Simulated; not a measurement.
**WO3 — electric field gradients**

The cell is a structure deposited in the COD, ions relaxed with PBE at fixed cell.

Space group P4/nmm:1 (No. 129); a = 5.5580, c = 3.7450 Å.

```
site  Wyckoff  site symmetry       x       y       z
   W       2c            4mm  0.5000  0.0000  0.9935
  O3       2c            4mm  0.5000  0.0000  0.4989
  O5       4d          ..2/m  0.2500  0.7500  0.0000
```

One atom of each set is listed.

Computed with an electronic-structure code: DFT, PBEsol, plane waves and PAW, scalar-relativistic, 420 eV cutoff, Γ-centred 6×6×8 k-points, Fermi–Dirac smearing 0.02 eV.

C_Q = eQV_zz/h, which is 24.18 MHz for Q = 1 b and V_zz = 10²¹ V/m²; η = (V_xx − V_yy)/V_zz.

¹⁷O: I = 5/2, Q = -25.58 mb. Nuclear quadrupole moments: year-2017 set (Pyykkö).

```tsv
site	atoms	first shell	V_xx, V_yy, V_zz (10²¹ V/m²)	η	C_Q (MHz)
W	2	6 O at 1.85–1.97 Å	13.95, 13.95, -27.9	0.00	–
O3	2	2 W at 1.85–1.89 Å, angle 180°	-0.87, -0.87, 1.73	0.00	-1.07
O5	4	2 W at 1.97 Å, angle 180°	-1.74, -2.84, 4.58	0.24	-2.83
```

An axis of threefold or higher order runs through W and O3, so V_zz lies along it and η is zero. At O5 V_zz points along the line of its two bonds (within 2°).

W has no stable isotope with a ground-state quadrupole moment in the table, so no C_Q is given.

At this cell the PBEsol pressure is -11 GPa (principal stresses up to 19 GPa in size), so it isn't the equilibrium cell of PBEsol. Without spin–orbit coupling the gradients at and beside W can be off by some per cent, at some sites by more. With a gap of 0.4 eV on this mesh, the gradients can still move by some per cent as the k-mesh gets denser. The database positions were far from equilibrium, so the relaxed structure may not be the compound's real one.

The run behind this (8 atoms in its input) took 9.8 s of wall time on one thread of Intel Xeon 6975P-C (Granite Rapids), with a peak memory of 0.57 GiB. The command was `dft run input.yaml --threads 1 --pin off --max-ram 3072MiB --backend cpu --events-out ev --progress --plain --runs-dir out`. The host was shared, so the time is rough. The program was a development build.
